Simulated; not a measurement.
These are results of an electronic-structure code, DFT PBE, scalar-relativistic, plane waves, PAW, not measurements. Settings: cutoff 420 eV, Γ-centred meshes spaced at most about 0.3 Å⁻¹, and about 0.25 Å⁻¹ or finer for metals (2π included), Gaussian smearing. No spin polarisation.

Each guess is relaxed in cell and atoms at zero pressure, on a coarse mesh first where it starts far from rest and then on a converged one. The steps can't lower the symmetry of the start, but it can rise. Energies are static (0 K, no zero-point motion).

Two unrelaxed guesses for Al₅Cl₂:

A.

```yaml
crystal:
  lattice:
    - [4.24139, 0.00000, 0.00000]
    - [-2.12069, 3.67315, 0.00000]
    - [0.00000, 0.00000, 8.90910]
  atoms:
    - { symbol: Al, position: [0.00000, 0.00000, 0.00000] }
    - { symbol: Al, position: [0.00000, 0.00000, 0.50000] }
    - { symbol: Al, position: [0.50000, 0.00000, 0.50000] }
    - { symbol: Al, position: [0.00000, 0.50000, 0.50000] }
    - { symbol: Al, position: [0.50000, 0.50000, 0.50000] }
    - { symbol: Cl, position: [0.33333, 0.66667, 0.00000] }
    - { symbol: Cl, position: [0.66667, 0.33333, 0.00000] }
```

B.

```yaml
crystal:
  lattice:
    - [5.06485, 0.00000, 0.00000]
    - [0.00000, 5.06485, 0.00000]
    - [0.00000, 0.00000, 5.41246]
  atoms:
    - { symbol: Al, position: [0.00000, 0.50000, 0.77242] }
    - { symbol: Al, position: [0.50000, 0.00000, 0.77242] }
    - { symbol: Al, position: [0.00000, 0.50000, 0.22758] }
    - { symbol: Al, position: [0.50000, 0.00000, 0.22758] }
    - { symbol: Al, position: [0.00000, 0.00000, 0.50000] }
    - { symbol: Cl, position: [0.50000, 0.50000, 0.50000] }
    - { symbol: Cl, position: [0.50000, 0.50000, 0.00000] }
```

Task: Which guess leads to the lower structure, and by how much?

Result: A ends lower, by 195 meV/atom. A: P6/mmm at 19.8 Å³/atom → P6/mmm at 20.3 Å³/atom; B: P4/mmm at 19.8 Å³/atom → P4/mmm at 21.4 Å³/atom. Counting Al atoms around Cl (those within 1.25 times the shortest such distance or 1.15 times the sum of covalent radii; the shortest distance is added where it is long for a bond; a slash parts the counts of unlike sites), the end of A has Cl 9 from 3.1 Å and the end of B has Cl 8 from 2.9 Å/8+4 from 2.9 Å. End of A. Conventional cell: a = 5.543 Å, c = 5.345 Å. Al on a site of symmetry 6/mmm is surrounded by 2 Al at 2.67 Å and 6 Cl at 3.20 Å; Al on a second site of symmetry 6/mmm has 8 Al at 2.67–2.77 Å; Cl has 9 Al at 3.11–3.20 Å and 3 Cl at 3.20 Å; 1 more site not described. End of B. Conventional cell: a = 5.034 Å, c = 5.900 Å. Around Al on a site of symmetry 2mm lie 4 Al at 2.87–3.03 Å, 4 Cl at 2.90–2.94 Å and 4 Al at 3.56 Å; Al on a site of symmetry 4/mmm has 8 Al at 2.90 Å and 4 Cl at 3.56 Å; Cl on its first site is surrounded by 8 Al at 2.90 Å, 2 Cl at 2.95 Å and 4 Al at 3.56 Å; 1 more site not described.

Ends held by symmetry can be saddle points. In P6/mmm, P4/mmm an odd number of electrons in the primitive cell allows no gap without spin; a larger cell or a magnetic state could open one.
